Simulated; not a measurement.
Ribbons are cut from the relaxed BAs monolayer (P-6m2, bond 1.95 Å, gap on the mesh 0.76 eV); N counts dimer lines (armchair) or zigzag chains, and the edge energy is per length, the mean of both edges over the sheet. Caps count from half an H2 molecule.

These are results of DFT PBE, scalar-relativistic, plane waves, PAW, not measurements.

Cutoff 420 eV, Gaussian smearing of 0.05 eV, energies at zero smearing, symmetry of each start kept, collinear spin where a moment is listed.

```tsv
start	atoms	k mesh	edge energy (eV/Å)	period (Å)	gap on the mesh (eV)	size of the moment (μB per cell)
zigzag, N = 3 with H caps	8	1×1×16	0.073	3.392	1.22	-
zigzag, N = 3 with H caps, edge spins started opposed	8	1×1×16	0.073	3.392	1.22	0.00
zigzag, N = 5 with H caps	12	1×1×16	0.074	3.389	1.05	-
```

A dash: not computed, or not clear enough to read.

Edges run without spin may have a lower magnetic state.

Cost: 4 timed runs behind this (PBE cell relaxation; inputs of 2 to 12 atoms) took 3.5 s to 2.4 min of wall time each, on 4 threads of various AMD EPYC, Arm Neoverse and Intel Xeon processors. The hosts were shared with other jobs. The program was a development build.
